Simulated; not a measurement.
# Energy ranking of Y₄F₃ structures

Theory: DFT PBE, scalar-relativistic, plane waves, PAW. Settings: cutoff 420 eV, Γ-centred meshes spaced at most about 0.3 Å⁻¹, and about 0.25 Å⁻¹ or finer for metals (2π included), Gaussian smearing. No spin polarisation.

The zero of energy is the elements' standard structures at the same level (F₂ as a molecule); no fitted shifts are applied.

All energies are static (0 K, no zero-point motion). Larger cells and other orderings weren't all tried, so the list isn't exhaustive. For metals, differences of a few meV/atom aren't resolved. In P-42m, P-43m, Cmmm an odd number of electrons in the primitive cell allows no gap without spin; a larger cell or a magnetic state could open one. A magnetic state wasn't ruled out in cells without spin, among them P-42m, P-43m, Cmmm.

Invented guesses were relaxed alike, and ends that match in structure were merged. ΔE counts from the first row. Coordination counts F atoms around Y (those within 1.25 times the shortest such distance or 1.15 times the sum of covalent radii; a plus sign parts nearer from farther groups; the shortest distance is added where it is long for a bond; a slash parts the counts of unlike sites).

| # | reached from | type and space group | atoms | Å³/atom | coordination | ΔE (meV/atom) | gap on mesh (eV) |
| --- | --- | --- | --- | --- | --- | --- | --- |
| 1 | Ti4H3 type (P-42m) | P-42m (No. 111) | 7 | 22.3 | Y 3 | 0 | 0.00 |
| 2 | a cell proposed by chemical analogy | P4/nmm (No. 129) | 14 | 22.8 | Y 4 from 3.2 Å/4 from 5.1 Å/4 from 7.2 Å/4+4 | 25 | 0.00 |
| 3 | a cell proposed by chemical analogy | I-43d (No. 220) | 14 | 22.4 | Y 3 | 89 | 0.00 |
| 4 | Si3As4 type (P-43m) | P-43m (No. 215) | 7 | 23.0 | Y 3 | 125 | 0.00 |
| 5 | random cell | Cmmm (No. 65) | 7 | 21.2 | Y 3/2+2 | 134 | 0.00 |

The lowest: Space group P-42m (No. 111), tetragonal, a = 5.409 Å, c = 5.333 Å. Y has 3 F at 2.31–2.37 Å; F on its first site is surrounded by 4 Y at 2.37 Å and 2 F at 2.67 Å; F on its second site has 4 Y at 2.35 Å and 2 F at 2.67 Å; F on its third site is surrounded by 4 Y at 2.31 Å. Its energy over the elements is −2.18 eV/atom. Whether it is stable depends on the other phases of the system, which aren't compared here. An observed structure of this formula, if there is one, may be missing.

```cif
data_structure
_symmetry_space_group_name_H-M 'P-42m'
_symmetry_Int_Tables_number 111
_cell_length_a 5.4092
_cell_length_b 5.4092
_cell_length_c 5.3328
_cell_angle_alpha 90.000
_cell_angle_beta 90.000
_cell_angle_gamma 90.000
_cell_volume 156.03
loop_
_atom_site_label
_atom_site_type_symbol
_atom_site_symmetry_multiplicity
_atom_site_Wyckoff_symbol
_atom_site_fract_x
_atom_site_fract_y
_atom_site_fract_z
_atom_site_occupancy
Y1 Y 4 n 0.25430 0.25430 0.25269 1
F1 F 1 a 0.00000 0.00000 0.00000 1
F2 F 1 c 0.00000 0.00000 0.50000 1
F3 F 1 d 0.50000 0.50000 0.00000 1
```

The second: Space group P4/nmm (No. 129), tetragonal, a = 3.868 Å, c = 21.293 Å. Y on its first site is surrounded by 8 Y at 3.47–3.55 Å, 4 Y at 3.87 Å and 1 Y at 4.52 Å; around Y on its second site lie 8 Y at 3.55 Å, 4 Y at 3.87 Å and 2 Y at 4.41–4.52 Å; Y on its third site has 4 F at 3.19 Å, 4 Y at 3.47 Å, 4 Y at 3.87 Å and 5 Y at 4.41–4.45 Å; F on a site of symmetry 2mm has 2 Y at 2.16 Å, 1 F at 2.57 Å, 4 F at 2.74 Å and 2 Y at 3.19 Å; 2 more sites not described. Counting F atoms around Y, the first has Y 3 and the second has Y 4 from 3.2 Å/4 from 5.1 Å/4 from 7.2 Å/4+4. Cells relaxed within their symmetry can be saddle points. Some structure types and database cells were kept out of the candidates from the start, so a known form may be missing.
